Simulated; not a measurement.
All numbers below come from DFT PBE, scalar-relativistic, plane waves, PAW. Settings: cutoff 420 eV, Γ-centred meshes spaced at most about 0.3 Å⁻¹ (2π included), Gaussian smearing. No spin polarisation.

All energies are static (0 K, no zero-point motion).

Two forms of MgC2 were relaxed alike.

1.

Space group P-3m1 (No. 164). a = 2.647 Å, b = 2.647 Å, c = 4.159 Å, α = 90.00°, β = 90.00°, γ = 120.00°
```tsv
atom	site	symmetry	x	y	z
Mg	1a	-3m.	0.0000	0.0000	0.0000
C	2d	3m.	0.6667	0.3333	0.5587
```

2.

Space group P6/mmm (No. 191). a = 6.752 Å, b = 6.752 Å, c = 5.279 Å, α = 90.00°, β = 90.00°, γ = 120.00°
| atom | site | symmetry | x | y | z |
| --- | --- | --- | --- | --- | --- |
| Mg | 1b | 6/mmm | 0.0000 | 0.0000 | 0.5000 |
| C | 2e | 6mm | 0.0000 | 0.0000 | 0.1174 |

Question: Which would you expect to be lower, and how large is the difference?

Answer: Cell 1 is lower, by 0.38 eV/atom. Cell 1 has space group P-3m1 (No. 164), 8.4 Å³/atom and a gap of 0.14 eV on its mesh; cell 2 has space group P6/mmm (No. 191), 69.5 Å³/atom and a gap of 3.98 eV. Counting C atoms around Mg (those within 1.25 times the shortest such distance or 1.15 times the sum of covalent radii; a plus sign parts nearer from farther groups), cell 1 has Mg 6+6 and cell 2 has Mg 2. Cell 1 holds C–C nets (shortest 1.60 Å); cell 2 holds C–C pairs (shortest 1.24 Å). Even the lower one lies +0.63 eV/atom against the reference forms of the elements (uncorrected), so neither is stable at this level. Both come from invented guesses.

No dispersion correction is applied, so the spacing and binding between layers, chains or molecules are poorly described (P6/mmm), and this can change margins and order among such cells. Kohn–Sham gaps at this level usually fall short of measured ones. Cells relaxed within their symmetry can be saddle points.
